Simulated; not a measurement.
Computed properties of B4Sb3N (ordering on zincblende)

All numbers come from an electronic-structure code. All values are calculated for a non-magnetic cell, which may be hypothetical.

Structure: B4Sb3N, ordered on the zincblende lattice (P-4m2) with 8 atoms a cell, at its r2SCAN minimum. It is tetragonal, P-4m2 (No. 115); a = 3.493 Å, c = 9.760 Å in the conventional setting, 14.89 Å³ an atom. N has 4 B at 1.93 Å; B has 2 N at 1.93 Å and 2 Sb at 2.20 Å; Sb has 4 B at 2.20–2.21 Å; B has 4 Sb at 2.21 Å; Sb has 4 B at 2.21 Å.

Relaxed lattice by functional, symmetry kept:
```tsv
functional	k mesh	a (Å)	c (Å)	volume (Å³/atom)
PBE	8×8×4	3.503	9.810	15.05
r2SCAN	6×6×2	3.493	9.760	14.89
```

On this one geometry the levels give:

| level | k mesh | gap (eV) | kind | edges | least direct gap (eV) |
| --- | --- | --- | --- | --- | --- |
| PBE | 8×8×4 | none (overlap 0.21) | – | – | – |
| PBE+SOC | 8×8×4 | none (overlap 0.11) | – | – | – |
| r2SCAN | 8×8×4 | none (overlap 0.11) | – | – | – |
| HSE06 | 4×4×2 | 0.17 | direct | Γ | 0.17 |

All runs use a smearing of 0.02 eV.
Wave cutoffs: 420 eV, 500 eV (r2SCAN).

HSE06 gives a direct gap of 0.17 eV at Γ. With PBE+SOC the bands overlap by 0.11 eV (counted from 1, band 62 peaks at Γ–X (0.25 of the way from Γ) and band 63 bottoms out at X): no gap.

The levels disagree on the kind of gap: direct with HSE06; no gap with PBE, PBE+SOC, r2SCAN.

Only the levels marked +SOC include spin-orbit coupling.

Where bands overlap the cell is a metal at that level, and these k meshes limit energies, forces and stress. Overlaps of a few tenths of an eV in semilocal functionals can be an artefact that a hybrid or GW lifts.

The meshes of the hybrids are coarse, so their gaps aren't converged to the digits shown.

Timing: 6 timed runs behind this (inputs of 8 atoms) took 29 s to 3.7 min of wall time each (median 77 s), on 4 threads of AMD EPYC (Zen 3). For example: PBE band structure, 29 s; r2SCAN single point, 38 s; r2SCAN relaxation, 65 s; PBE relaxation, 2.2 min; HSE06 single point, 3.7 min. Launch command: `dft run input.yaml --threads 4 --pin off --max-ram 6451MiB --backend cpu --events-out ev --progress --plain --runs-dir out`. This isn't a like-for-like benchmark. The hosts were shared with other jobs. The program was a development build.
